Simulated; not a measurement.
# Structure relaxation of V2N

Level of theory: DFT PBE, scalar-relativistic, plane waves, PAW. Cutoff 420 eV, Γ-centred k mesh, Gaussian smearing, no spin polarisation in the final step.

The start puts V2N on the anti-beta-cristobalite structure type (Fd-3m, No. 227), with N in place of Si, V in place of O, at a guessed volume.

```xyz
6
Lattice="0.0000 3.3099 3.3099 3.3099 0.0000 3.3099 3.3099 3.3099 0.0000" Properties=species:S:1:pos:R:3 pbc="T T T"
V     4.1374    4.1374    4.1374
V     4.1374    2.4824    2.4824
V     2.4824    2.4824    4.1374
V     2.4824    4.1374    2.4824
N     3.3099    3.3099    3.3099
N     4.9649    4.9649    4.9649
```

Cell and atoms relax at zero pressure; the relaxation can't lower the symmetry of the start. After a coarse first stage the cell is made exact in the group found at 0.06 Å.

Formation energies are uncorrected and refer to the elements' standard structures at the same level (N₂ as a molecule).

Problem. Which crystal results?

Solution. It keeps Fd-3m (No. 227). The result has the beta-cristobalite structure. Conventional cell: a = 8.512 Å. Around V lie 2 N at 1.84 Å; N is coordinated by 4 V at 1.84 Å.

Space group Fd-3m:1 (No. 227). a = 8.512 Å, b = 8.512 Å, c = 8.512 Å, α = 90.00°, β = 90.00°, γ = 90.00°
```csv
atom,site,symmetry,x,y,z
V,16c,.-3m,0.1250,0.1250,0.1250
N,8a,-43m,0.5000,0.0000,0.5000
```

Problem. What are its volume, energy, density and gap?

Solution. The volume per atom is 25.70 Å³ and the density is 2.50 g/cm³. The energy over the elements is 1.02 eV/atom and the gap on the 8×8×8 mesh is 0 eV (a metal).

The final run used a 8×8×8 mesh on its 6-atom cell and 0.10 eV smearing. For metals, differences of a few meV/atom aren't resolved. Symmetry constrained the relaxation, so the result can be a saddle point.

Cost: 3 runs of about 1.3 core-minutes in all, on Arm Neoverse V1 (shared hosts).